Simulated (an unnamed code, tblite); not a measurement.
## A script for Te₂Mo (GFN2-xTB)

These are simulated results from tblite 0.8.0, not measurements. The cell was built from a prototype and was relaxed with r2SCAN+rVV10 in plane waves (unnamed code). It may be hypothetical. It is a pair of stacked sheets, repeated along a and b, with vacuum along c. All runs are without spin polarisation.

The sheet's in-plane cell has a = 3.540 Å, b = 3.540 Å (γ = 120.0°), and its outermost atoms lie 10.69 Å apart along the normal. Mo is surrounded by 6 Te at 2.72 Å; Te is surrounded by 3 Mo at 2.72 Å.

tblite solves periodic systems at the zone centre alone, so the script builds a cluster of 3×3×1 conventional cells (54 atoms), which folds in a coarse mesh of k points.

The script, run.py:

```python
import json
from ase import Atoms
from ase.build import make_supercell
from ase.units import Bohr, GPa, Hartree
from tblite.interface import Calculator

atoms = Atoms(['Mo', 'Te', 'Te', 'Mo', 'Te', 'Te'],
              cell=[[3.54049066, 0.0, 0.0], [-1.77024533, 3.06615485, 0.0], [0.0, 0.0, 45.53436512]],
              scaled_positions=[[0.333333333, 0.666666667, 0.229499046], [0.666666667, 0.333333333, 0.26894052], [0.666666667, 0.333333333, 0.190123055], [0.666666667, 0.333333333, 0.385421134], [0.333333333, 0.666666667, 0.424797125], [0.333333333, 0.666666667, 0.34597966]],
              pbc=True)
cluster = make_supercell(atoms, [[3, 0, 0], [0, 3, 0], [0, 0, 1]])
calc = Calculator('GFN2-xTB', cluster.numbers, cluster.positions / Bohr, lattice=cluster.cell[:] / Bohr, periodic=cluster.pbc)
calc.set('temperature', 0.02 / Hartree)
calc.set('max-iter', 150)
res = calc.singlepoint()
levels = res.get('orbital-energies') * Hartree
nv = round(res.get('orbital-occupations').sum() / 2)
cells = len(cluster) // len(atoms)
out = {'energy_per_cell': res.get('energy') * Hartree / cells, 'homo': levels[nv - 1], 'lumo': levels[nv],
       'stress': (-res.get('virial') * Hartree / cluster.get_volume() / GPa).tolist(), 'charges': res.get('charges')[:len(atoms)].tolist(), 'electrons': 2 * nv / cells}
json.dump(out, open('results.json', 'w'))
for key, value in out.items():
    print(key, value)
```

Command: `python run.py`.

What it printed:

```
------------------------------------------------------------
  cycle        total energy    energy error   density error
------------------------------------------------------------
      1     -152.3003594256  -1.5280510E+02   5.1776696E-01
      2     -149.1596365692   3.1407229E+00   1.0599851E+00
      3     -152.3686088383  -3.2089723E+00   2.1988860E-01
      4     -143.6763901138   8.6922187E+00   4.2808122E-01
      5     -152.2237532220  -8.5473631E+00   1.1206526E-01
      6     -128.6873664822   2.3536387E+01   3.5770907E-01
      7     -145.7463736871  -1.7059007E+01   2.1352672E-01
      8     -151.8620131207  -6.1156394E+00   8.7496656E-02
      9     -152.0294817188  -1.6746860E-01   7.9977351E-02
     10     -152.1762523551  -1.4677064E-01   5.9172781E-02
     11     -152.8288723292  -6.5261997E-01   1.8303750E-02
     12     -152.8414696871  -1.2597358E-02   1.0861934E-02
     13     -152.8409530428   5.1664429E-04   1.0140474E-02
     14     -152.8423192894  -1.3662466E-03   8.8683206E-03
     15     -152.8421894990   1.2979039E-04   5.2749649E-03
     16     -152.8424631542  -2.7365519E-04   1.5149120E-03
     17     -152.8425576716  -9.4517402E-05   9.9475313E-04
     18     -152.8425999170  -4.2245452E-05   1.1581747E-03
     19     -152.8426018944  -1.9773456E-06   1.1354581E-03
     20     -152.8426174609  -1.5566512E-05   8.5304165E-04
     21     -152.8426375125  -2.0051630E-05   2.9904421E-04
     22     -152.8426388022  -1.2897206E-06   2.3770487E-04
     23     -152.8426400539  -1.2517070E-06   1.3664721E-04
     24     -152.8426404449  -3.9093248E-07   1.0567605E-04
     25     -152.8426408862  -4.4135101E-07   4.6812029E-05
     26     -152.8426408668   1.9396651E-08   5.3208714E-05
     27     -152.8426408804  -1.3542348E-08   3.7843653E-05
     28     -152.8426409132  -3.2880223E-08   2.3958172E-05
     29     -152.8426409732  -6.0012155E-08   1.5553994E-05
------------------------------------------------------------

energy_per_cell -462.11778938963903
homo -10.674415454665604
lumo -9.98854570972579
stress [[-2.8031438194420013, -3.102165717786686e-05, 8.380696439735158e-07], [-3.1021657177824556e-05, -2.8031800816223362, -3.845138973348065e-07], [8.380696439965137e-07, -3.8451389741853904e-07, -0.19580580414668325]]
charges [-0.3672216628958255, 0.16794995982521238, 0.19928508281004742, -0.3672214099161578, 0.19929883775823687, 0.16793589961597222]
electrons 36.0
```

The cycle table is in hartree for the whole cluster, and the lines after it are in eV (the energy for one cell). The printed stress is in GPa and positive in compression, and the pressure is its mean diagonal, here averaged over the vacuum too.

GFN2-xTB gives a gap of 0.69 eV. On the same cell, plane-wave PBE (unnamed code, 12×12×1 k points and the special points) gives a gap of 1.03 eV and r2SCAN a gap of 1.13 eV; on shared hosts these took about 38 and 85 core-seconds on the 6-atom cell. Spin-orbit coupling, left out in all these runs, can cut or reorder the gap by tenths of an eV, up to about 1 eV with Pb or Bi. xTB was fitted to molecules, so gaps, charges and pressures of solids can be far off, and the gap also depends on the size of the cluster.

xTB was fitted mostly to molecules, and a small cluster samples few k points, so gaps, pressures and kinks along a curve can be far from a solid's.

No spin-orbit coupling is included; it can move band edges with weight on the heavy atoms by tenths of an eV.
